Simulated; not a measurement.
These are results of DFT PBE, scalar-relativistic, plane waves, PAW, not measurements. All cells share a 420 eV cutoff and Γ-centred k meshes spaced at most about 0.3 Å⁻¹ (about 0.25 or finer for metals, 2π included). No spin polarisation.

All energies are static (0 K, no zero-point motion).

Two forms of Si₅Sn were relaxed alike.

A.

```cif
data_structure
_symmetry_space_group_name_H-M 'P-3m1'
_symmetry_Int_Tables_number 164
_cell_length_a 3.6454
_cell_length_b 3.6454
_cell_length_c 9.6053
_cell_angle_alpha 90.000
_cell_angle_beta 90.000
_cell_angle_gamma 120.000
_cell_volume 110.54
loop_
_atom_site_label
_atom_site_type_symbol
_atom_site_symmetry_multiplicity
_atom_site_Wyckoff_symbol
_atom_site_fract_x
_atom_site_fract_y
_atom_site_fract_z
_atom_site_occupancy
Si1 Si 1 a 0.00000 0.00000 0.00000 1
Si2 Si 2 d 0.33333 0.66667 0.84005 1
Si3 Si 2 d 0.66667 0.33333 0.71055 1
Sn1 Sn 1 b 0.00000 0.00000 0.50000 1
```

B.

```cif
data_structure
_symmetry_space_group_name_H-M 'Pmmm'
_symmetry_Int_Tables_number 47
_cell_length_a 3.3067
_cell_length_b 3.3648
_cell_length_c 9.1985
_cell_angle_alpha 90.000
_cell_angle_beta 90.000
_cell_angle_gamma 90.000
_cell_volume 102.35
loop_
_atom_site_label
_atom_site_type_symbol
_atom_site_symmetry_multiplicity
_atom_site_Wyckoff_symbol
_atom_site_fract_x
_atom_site_fract_y
_atom_site_fract_z
_atom_site_occupancy
Si1 Si 2 q 0.00000 0.00000 0.77069 1
Si2 Si 2 t 0.50000 0.50000 0.64576 1
Si3 Si 1 c 0.00000 0.00000 0.50000 1
Sn1 Sn 1 f 0.50000 0.50000 0.00000 1
```

Task: Which is lower in energy, and by how much?

Result: A is lower, by 120 meV/atom. A has space group P-3m1 (No. 164), 18.4 Å³/atom and no gap on its mesh; B has space group Pmmm (No. 47), 17.1 Å³/atom and no gap. Counting Si atoms around Sn (those within 1.25 times the shortest such distance or 1.15 times the sum of covalent radii; the shortest distance is added where it is long for a bond), A has Sn 6 and B has Sn 10 from 3.2 Å. The lower one is the more open, so pressure narrows the difference. Even the lower one lies +0.33 eV/atom against the reference forms of the elements (uncorrected), so neither is stable at this level. In A, Si on a site of symmetry -3m has 6 Si at 2.61 Å; Si on a site of symmetry 3m has 3 Si at 2.44 Å and 3 Si at 2.61 Å; Sn has 6 Si at 2.92 Å; 1 more site not described. In B, Si on a site of symmetry mm2 is surrounded by 5 Si at 2.49–2.62 Å and 4 Sn at 3.16 Å; around Si on a second site of symmetry mm2 lie 9 Si at 2.62–2.71 Å, 1 Sn at 3.26 Å and 4 Si at 3.31–3.36 Å; around Sn lie 10 Si at 3.16–3.26 Å and 4 Sn at 3.31–3.36 Å; 1 more site not described. Both come from invented guesses.

Cells relaxed within their symmetry can be saddle points.
